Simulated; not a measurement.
Ga4Bi3Sb (ordering on zincblende): the band gap by level of theory

All numbers come from a PAW code. Values at 0 K without nuclear motion; no magnetic order is allowed, and the phase may be a hypothetical one.

Structure: Ga4Bi3Sb, ordered on the zincblende lattice (I-42m) with 8 atoms a cell, at its r2SCAN minimum. It is tetragonal, I-42m (No. 121); a = 6.296 Å, c = 12.598 Å in the conventional setting, 31.21 Å³ an atom. Sb has 4 Ga at 2.67 Å; Ga has 1 Sb at 2.67 Å and 3 Bi at 2.74–2.75 Å; Bi has 4 Ga at 2.74 Å; Bi has 4 Ga at 2.75 Å.

```yaml
crystal:
  lattice:
    - [-3.14789, 3.14789, 6.29919]
    - [3.14789, -3.14789, 6.29919]
    - [3.14789, 3.14789, -6.29919]
  atoms:
    - { symbol: Sb, position: [0.00000, 0.00000, 0.00000] }
    - { symbol: Ga, position: [0.63220, 0.63220, 0.51064] }
    - { symbol: Bi, position: [0.25000, 0.75000, 0.50000] }
    - { symbol: Ga, position: [0.87844, 0.36780, 0.00000] }
    - { symbol: Bi, position: [0.50000, 0.50000, 0.00000] }
    - { symbol: Ga, position: [0.12156, 0.12156, 0.48936] }
    - { symbol: Bi, position: [0.75000, 0.25000, 0.50000] }
    - { symbol: Ga, position: [0.36780, 0.87844, 0.00000] }
```

Relaxed lattice by functional, symmetry kept:
```tsv
functional	k mesh	a (Å)	c (Å)	volume (Å³/atom)
PBE	6×6×6	6.386	12.798	32.62
r2SCAN	6×6×6	6.296	12.598	31.21
```

Band edges at fixed r2SCAN geometry:

| level | k mesh | gap (eV) | kind | edges | least direct gap (eV) |
| --- | --- | --- | --- | --- | --- |
| PBE | 6×6×6 | none (overlap 0.30) | – | – | – |
| PBE+SOC | 6×6×6 | none (overlap 0.74) | – | – | – |
| r2SCAN | 6×6×6 | none (overlap 0.07) | – | – | – |

All runs use a smearing of 0.02 eV.
Wave cutoffs: 420 eV, 500 eV (r2SCAN).

r2SCAN gives no gap: the lowest nominally empty band dips 0.07 eV below the top of the last filled one (its bottom at X, the top at Γ), so the cell is a metal or semimetal at this level. PBE+SOC gives no gap: the lowest nominally empty band dips 0.74 eV below the top of the last filled one (its bottom at X, the top at Γ), so the cell is a metal or semimetal at this level.

No level opens a gap, but no hybrid is among them, and semilocal functionals can close a real gap.

Only the levels marked +SOC include spin-orbit coupling.

Run times: 5 timed runs behind this (inputs of 8 atoms) took 26 s to 3 min of wall time each (median 47 s), on 2 threads of AMD EPYC 7R13 (Zen 3), plus one NVIDIA H100 GPU for one of the runs. For example: r2SCAN single point, 42 s on 2 threads; PBE band structure, 47 s on 2 threads; PBE relaxation, 2 min on 2 threads; r2SCAN relaxation, 3 min on 2 threads. Launch command of the longest: `dft run input.yaml --threads 2 --pin off --max-ram 29491MiB --backend cpu --events-out ev --progress --plain --runs-dir out`. The times give a sense of scale, and aren't a controlled comparison. The hosts were shared, and the program was a development build.
